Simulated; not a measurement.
Input

```yaml
crystal:
  lattice:
    - [0.0, 1.7330608651, 1.7330608651]
    - [1.7330608651, 0.0, 1.7330608651]
    - [1.7330608651, 1.7330608651, 0.0]
  atoms:
    - { symbol: Ni, position: [0.0, 0.0, 0.0] }
hamiltonian:
  xc: r2scan
  pseudopotentials:
    kind: paw
    paw:
      Ni: "pseudopotentials/Ni.paw"
basis:
  ecutwfc: 500
  fft_grid_basis: typed
kpoints:
  mp_grid: { grid: [15, 15, 15], shift: [0, 0, 0] }
magnetization:
  spin_polarized: false
scf:
  occupations: { method: fermi_dirac, width: 1.0 }
  lower_state_search: "off"
output:
  stress: true
```

and its output:

```
band count auto-derived: 15 (N_el = 18.0; filled up to band 9; 13 by the electrons, moments and atoms)
Engine: dft, aarch64-unknown-linux-gnu
Pseudopotentials: kind: paw
Pseudopotential: Ni, paw, valence charge 18, recommended cutoff 500 eV (meta_gga) 
Functional definition: r2SCAN
  parameter k0 = 0.174
  parameter k1 = 0.065
  parameter a1 = 4.9479
  exchange = r2scan_x(k0 = k0, k1 = k1, a1 = a1)
  correlation = r2scan_c
Crystal: 1 atoms, lattice volume = 10.410 Å³
Basis set: ecut = 500 eV, 259 PW (Γ), exchange–correlation on 72×72×72 points (64 copies of the dense FFT grid, shifted against one another)
Bands: 15, of which v1, the nominal top of the filled ones, is band 9 counted from 1 (8 counted from 0)
Symmetry: 48 space group operations
Space group: Fm-3m (ITA 225), of the structure as read, at distance tolerance 2.2e-5 Å
k-points: 120 of 3375
Non-local potential: Ni, projectors of the file, l = 0: 3, l = 1: 2, l = 2: 3, l = 3: 1
PAW form: soft (Blöchl's): semilocal exchange-correlation on the pseudo side does not see the compensation charge
PAW frozen core: Ni, regenerated for the run's functional (the file was generated under x = pbe(κ = 0.804, μ = 0.2195149727645171), c = pbe(β = 0.06672455060314922))
PAW one-centre angular grid: Ni, 590 points (default); XC on 160 Gauss nodes
Initial density: superposition of atomic densities (neutral atoms: chi_scale 0, normalization atom), corrected by the library's trained network
Initial wavefunctions: pseudopotential atomic-orbital guess
Functional: x = r2scan, c = r2scan; τ floored in thin density (d = 2e-4 eV/Å³)
SCF iter   1: F=-5847.101218 eV  HF=-5847.047167 eV  |F-HF|=5.41e-2  |Δ(HF+E_count)|=         —  Δρ=1.19e-2  dr2=2.54e-3  dr2_τ=2.79e-2  ethr=1.77e-3  ⟨swp⟩=4.8  Hψ=8450  notcnv=0
SCF iter   2: F=-5847.102326 eV  HF=-5847.101779 eV  |F-HF|=5.46e-4  |Δ(HF+E_count)|=   5.46e-2  Δρ=7.86e-3  dr2=1.74e-3  dr2_τ=9.97e-5  ethr=1.41e-5  ⟨swp⟩=2.0  Hψ=4495  notcnv=0
SCF iter   3: F=-5847.093654 eV  HF=-5847.105601 eV  |F-HF|=1.19e-2  |Δ(HF+E_count)|=   3.82e-3  Δρ=1.52e-2  dr2=1.32e-2  dr2_τ=3.14e-5  ethr=9.69e-6  ⟨swp⟩=2.0  Hψ=3475  notcnv=0  recentre
SCF iter   4: F=-5847.102626 eV  HF=-5847.102897 eV  |F-HF|=2.71e-4  |Δ(HF+E_count)|=   2.70e-3  Δρ=2.46e-3  dr2=3.61e-4  dr2_τ=7.11e-6  ethr=9.69e-6  ⟨swp⟩=2.6  Hψ=3658  notcnv=0
SCF iter   5: F=-5847.102815 eV  HF=-5847.102850 eV  |F-HF|=3.43e-5  |Δ(HF+E_count)|=   4.75e-5  Δρ=8.93e-4  dr2=4.84e-5  dr2_τ=2.67e-7  ethr=2.00e-6  ⟨swp⟩=1.0  Hψ=2541  notcnv=0
SCF iter   6: F=-5847.102837 eV  HF=-5847.102838 eV  |F-HF|=4.81e-7  |Δ(HF+E_count)|=   1.18e-5  Δρ=9.67e-5  dr2=5.81e-7  dr2_τ=3.77e-9  ethr=2.69e-7  ⟨swp⟩=1.5  Hψ=1996  notcnv=0
SCF iter   7: F=-5847.102838 eV  HF=-5847.102838 eV  |F-HF|=5.61e-8  |Δ(HF+E_count)|=   3.60e-8  Δρ=3.35e-5  dr2=6.27e-8  dr2_τ=2.99e-10  ethr=5.56e-10  ⟨swp⟩=4.0  Hψ=8134  notcnv=0
SCF 1 converged in 7 iterations: F = -5847.102838 eV  dr2 = 6.27e-8
SCF converged after 7 iterations
Free energy (F): -5847.102838 eV
Harris-Foulkes:  -5847.102838 eV  (|F-HF|=5.61e-8)
Internal energy: -5843.990911 eV  (E = F + TS)
E sigma→0 (E₀):  -5845.546874 eV
Entropy (-TS):   -3.111927 eV (-3111.927 meV/atom)
Fermi energy:    19.707870 eV
--- Per-component energies (eV) ---
  E_band       = -293.282125
  E_kinetic    = 281.858565
  E_local      = -3367.669132  (includes V_loc(G=0)·N_el)
  E_nonlocal   = 640.123007
  E_hartree    = 1409.251468
  E_xc         = -79.016268
  E_vxc        = -117.273480  (∫ρ·V_xc dr)
  E_paw        = -1642.570141  (= ΣΔE_a)
  E_vpaw       = -557.475279  (= ΣTr[D̂ρ^β])
  E_aug_tail   = 0.000243  (compensation charges beyond the density's cutoff)
  E_vtau       = 8.670177  (kinetic-family band-sum trace: ∫τ·v_τ [+ j·A + Jᵃ·Aᵃ] dr)
  E_ewald      = -3085.668583
  E_core_change = -0.300069  (= ΣΔE_core)
  E_smearing   = -3.111927  (= −TS)
  E_closure    = -0.000000  (closes the sum)
  Σ components = -5847.102838   (vs F -5847.102838, Δ=0.00e0)
--- Stress (GPa, compression-positive) ---
       22.025657       0.000000       0.000000
       -0.000000      22.025657      -0.000000
        0.000000       0.000000      22.025657
  P = ⅓ Tr σ = 22.0257 GPa (220.257 kbar)
```

Launched by

```sh
dft run input.yaml --threads 2 --pin off --max-ram 5120MiB --backend cpu --events-out ev --progress --plain --runs-dir out
```

On 2 threads of Arm Neoverse V1 (shared host) this took about 1.8 s of wall time and 3.2 s of CPU time, with 0.3 GiB at the peak.
